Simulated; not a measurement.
Input

```yaml
crystal:
  lattice:
    - [5.217164803, 0.0, 0.0]
    - [-2.6085824015, 4.5181972552, 0.0]
    - [0.0, 0.0, 3.2741847078]
  atoms:
    - { symbol: Lu, position: [1.0, 0.0, 1.0] }
    - { symbol: Lu, position: [0.3333333333, 0.6666666667, 0.5] }
    - { symbol: Lu, position: [0.6666666667, 0.3333333333, 0.5] }
hamiltonian:
  xc: lda
  pseudopotentials:
    kind: paw
    paw:
      Lu: "pseudopotentials/Lu.paw"
basis:
  ecutwfc: 420
  fft_grid_basis: typed
kpoints:
  mp_grid: { grid: [9, 9, 13], shift: [0, 0, 0] }
magnetization:
  spin_polarized: false
scf:
  occupations: { method: fermi_dirac, width: 0.1 }
```

Output

```
Warning: the record states the generating functional pbe (its physics header spells it `PBE`), which answers neither for hamiltonian.xc's functional nor for the lda family's — results may be inconsistent (PPs are generated against a specific XC)
Engine: dft, x86_64-unknown-linux-gnu
Pseudopotentials: kind: paw
Pseudopotential: Lu, paw, valence charge 25, recommended cutoff 420 eV (normal) 
Functional definition: SPW92
  exchange = slater_x
  correlation = pw_c
Crystal: 3 atoms, lattice volume = 77.180 Å³
Basis set: ecut = 420 eV, 1541 PW (Γ)
Bands: 45, of which v1, the nominal top of the filled ones, is band 38 counted from 1 (37 counted from 0)
Symmetry: 24 space group operations
Space group: P6/mmm (ITA 191), of the structure as read, at distance tolerance 4.3e-5 Å
k-points: 84 of 1053
Non-local potential: Lu, projectors of the file, l = 0: 3, l = 1: 2, l = 2: 2, l = 3: 3
PAW form: soft (Blöchl's): semilocal exchange-correlation on the pseudo side does not see the compensation charge
PAW frozen core: Lu, regenerated for the run's functional, and the local potential with it (the file was generated under x = pbe(κ = 0.804, μ = 0.2195149727645171), c = pbe(β = 0.06672455060314922))
PAW one-centre angular grid: Lu, 590 points (default); XC on 64 Gauss nodes
Initial density: superposition of atomic densities (neutral atoms: chi_scale 0, normalization atom), corrected by the library's trained network
Initial wavefunctions: pseudopotential atomic-orbital guess
Functional: x = slater, c = lda
SCF iter   1: F=—  HF=-43478.819683 eV  |F-HF|=—  |Δ(HF+E_count)|=         —  Δρ=4.66e-3  dr2=1.45e-2  ethr=1.77e-3  ⟨swp⟩=6.2  Hψ=15385  notcnv=0
SCF iter   2: F=—  HF=-43478.812646 eV  |F-HF|=—  |Δ(HF+E_count)|=   7.04e-3  Δρ=3.07e-3  dr2=6.11e-3  ethr=1.93e-5  ⟨swp⟩=3.1  Hψ=9001  notcnv=0
SCF iter   3: F=—  HF=-43478.812052 eV  |F-HF|=—  |Δ(HF+E_count)|=   5.94e-4  Δρ=1.69e-3  dr2=2.16e-3  ethr=8.15e-6  ⟨swp⟩=3.0  Hψ=8692  notcnv=0
SCF iter   4: F=—  HF=-43478.811564 eV  |F-HF|=—  |Δ(HF+E_count)|=   4.88e-4  Δρ=4.10e-4  dr2=1.32e-4  ethr=2.88e-6  ⟨swp⟩=2.0  Hψ=6093  notcnv=0
SCF iter   5: F=—  HF=-43478.811582 eV  |F-HF|=—  |Δ(HF+E_count)|=   1.80e-5  Δρ=2.38e-4  dr2=3.81e-5  ethr=1.76e-7  ⟨swp⟩=3.3  Hψ=8723  notcnv=0
SCF iter   6: F=—  HF=-43478.811570 eV  |F-HF|=—  |Δ(HF+E_count)|=   1.16e-5  Δρ=7.32e-5  dr2=2.39e-6  ethr=5.08e-8  ⟨swp⟩=3.5  Hψ=9103  notcnv=0
SCF iter   7: F=—  HF=-43478.811564 eV  |F-HF|=—  |Δ(HF+E_count)|=   6.40e-6  Δρ=3.25e-5  dr2=6.34e-7  ethr=3.18e-9  ⟨swp⟩=4.0  Hψ=8964  notcnv=0
SCF iter   8: F=—  HF=-43478.811564 eV  |F-HF|=—  |Δ(HF+E_count)|=   7.60e-9  Δρ=1.24e-5  dr2=9.46e-8  ethr=1.33e-10  ⟨swp⟩=3.8  Hψ=18417  notcnv=0
SCF iter   9: F=-43478.811564 eV  HF=-43478.811564 eV  |F-HF|=7.15e-8  |Δ(HF+E_count)|=   8.75e-9  Δρ=4.33e-6  dr2=1.16e-8  ethr=1.26e-10  ⟨swp⟩=4.6  Hψ=13495  notcnv=0
SCF 1 converged in 9 iterations: F = -43478.811564 eV  dr2 = 1.16e-8
SCF converged after 9 iterations
Free energy (F): -43478.811564 eV
Harris-Foulkes:  -43478.811564 eV  (|F-HF|=7.15e-8)
Internal energy: -43478.659269 eV  (E = F + TS)
E sigma→0 (E₀):  -43478.735417 eV
Entropy (-TS):   -0.152295 eV (-50.765 meV/atom)
Fermi energy:    15.352767 eV
--- Per-component energies (eV) ---
  E_band       = 125.188212
  E_kinetic    = 1264.678243
  E_local      = -19386.573108  (includes V_loc(G=0)·N_el)
  E_nonlocal   = 1764.993369
  E_hartree    = 8114.323464
  E_xc         = -650.518506
  E_vxc        = -775.454229  (∫ρ·V_xc dr)
  E_paw        = -21411.391349  (= ΣΔE_a)
  E_vpaw       = 1028.911858  (= ΣTr[D̂ρ^β])
  E_aug_tail   = 0.000091  (compensation charges beyond the density's cutoff)
  E_ewald      = -13181.127378
  E_core_change = 6.955905  (= ΣΔE_core)
  E_smearing   = -0.152295  (= −TS)
  E_closure    = 0.000000  (closes the sum)
  Σ components = -43478.811564   (vs F -43478.811564, Δ=0.00e0)
```

Timing: the run behind this (3 atoms in its input) needed 7.5 s of wall time on 2 threads of Intel Xeon Platinum 8375C (Ice Lake). The host was shared, and the program was a development build.
